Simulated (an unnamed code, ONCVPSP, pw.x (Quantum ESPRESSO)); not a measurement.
# Equation-of-state test of one ONCV potential (Mg (Z = 12))

```
Element                 : Mg (Z = 12)
Generator               : ONCVPSP 4.0.1.1 (patched build)
Type                    : optimised norm-conserving Vanderbilt (ONCV)
Functional              : PBEsol
Relativity              : scalar-relativistic
Frozen core             : [Ne]
Valence charge          : 2
Reference configuration : 3s1 (charge +1)
Partial waves           : 3s: rc 1.80 bohr, ncon 4, nbas 8, qcut 3 1/bohr, 2 projectors, debl 3.4 Ha; p scattering state at 0.04 Ha: rc 1.75 bohr, ncon 4, nbas 7, qcut 5.5 1/bohr, 1 projector; d scattering state at 0.3 Ha: rc 1.75 bohr, ncon 4, nbas 8, qcut 6.2 1/bohr, 2 projectors, debl 2.9 Ha
Local potential         : polynomial inside 1.45 bohr (lpopt 2, dvloc0 0 Ha)
Core correction         : Teter function, fcfact 4.25, rcfact 1.35
```

Atomic tests: cutoffs needed: 4.0 Ha and 12 Ha (the cutoffs (Ha) at which the residual kinetic energy of the hardest occupied pseudo-wave falls to 1 and 0.1 mHa per electron) The cutoffs count occupied waves only; projector 2 of the s channel, the hardest unoccupied one, needs 63 Ha at the loose tolerance.; ghost test: no bound ghost flagged; GHOST(+) flagged for s at 118.7 eV; largest excitation error: +25 meV (all-electron minus pseudo) for 3s1 3p1, out of 4 test configurations.

Crystal test: bcc Mg in pw.x 7.5, no spin, 13³ k-points, Fermi–Dirac smearing 0.01 Ry, cutoffs 50/200 Ry. The lattice is a test structure that the element need not adopt, and mesh and smearing are coarse.

pw.x input:

```
&control
  calculation='scf', prefix='x', pseudo_dir='./', outdir='./tmp', tstress=.true., disk_io='low'
/
&system
  ibrav=0, nat=1, ntyp=1, ecutwfc=50, ecutrho=200, nbnd=8,
  occupations='smearing', smearing='fd', degauss=0.01
/
&electrons
  conv_thr=1e-09, mixing_beta=0.4, electron_maxstep=70
/
ATOMIC_SPECIES
Mg 1.0 Mg.UPF
CELL_PARAMETERS angstrom
  -1.77702276 1.77702276 1.77702276
  1.77702276 -1.77702276 1.77702276
  1.77702276 1.77702276 -1.77702276
ATOMIC_POSITIONS crystal
Mg 0.0000 0.0000 0.0000
K_POINTS automatic
13 13 13 0 0 0
```

```bash
pw.x < Mg.scf.in > Mg.scf.out
```

How does the run end?

It converges; the pressure is -0.69 GPa against 0.16 GPa from all-electron LAPW. This is a poor potential for the solid. The log shows:

```
Message from routine setup:
     using ibrav=0 with symmetry is DISCOURAGED, use correct ibrav instead
     lattice parameter (alat)  =       5.8164  a.u.
     unit-cell volume          =     151.4731 (a.u.)^3
     number of electrons       =         2.00
     number of Kohn-Sham states=            8
     kinetic-energy cutoff     =      50.0000  Ry
     charge density cutoff     =     200.0000  Ry
     scf convergence threshold =      1.0E-09
     Exchange-correlation= PBESOL
     number of k points=    84  Fermi-Dirac smearing, width (Ry)=  0.0100
     iteration #  1     ecut=    50.00 Ry     beta= 0.40
     total energy              =      -1.97503762 Ry
     estimated scf accuracy    <       0.01187004 Ry
     iteration #  2     ecut=    50.00 Ry     beta= 0.40
     total energy              =      -1.97422868 Ry
     estimated scf accuracy    <       0.00416547 Ry
     iteration #  3     ecut=    50.00 Ry     beta= 0.40
     total energy              =      -1.97425941 Ry
     estimated scf accuracy    <       0.00000053 Ry
     iteration #  4     ecut=    50.00 Ry     beta= 0.40
     total energy              =      -1.97426098 Ry
     estimated scf accuracy    <       0.00000003 Ry
     iteration #  5     ecut=    50.00 Ry     beta= 0.40
     total energy              =      -1.97426098 Ry
     estimated scf accuracy    <          9.4E-09 Ry
     iteration #  6     ecut=    50.00 Ry     beta= 0.40
     the Fermi energy is     3.7473 ev
!    total energy              =      -1.97426098 Ry
     estimated scf accuracy    <          6.8E-11 Ry
     smearing contrib. (-TS)   =      -0.00216401 Ry
     The total energy is F=E-TS. E is the sum of the following terms:
     one-electron contribution =       1.29672593 Ry
     hartree contribution      =       0.00462488 Ry
     xc contribution           =      -1.10600292 Ry
     ewald contribution        =      -2.16744486 Ry
     convergence has been achieved in   6 iterations
          total   stress  (Ry/bohr**3)                   (kbar)     P=       -6.90
```

Run time: one of the runs behind this, made with ONCVPSP, took 2.2 s of wall time on one thread of Intel Xeon 6975P-C. Launch command: `oncvpsp.x < Mg.dat > Mg.out`. The machine was shared with other jobs.
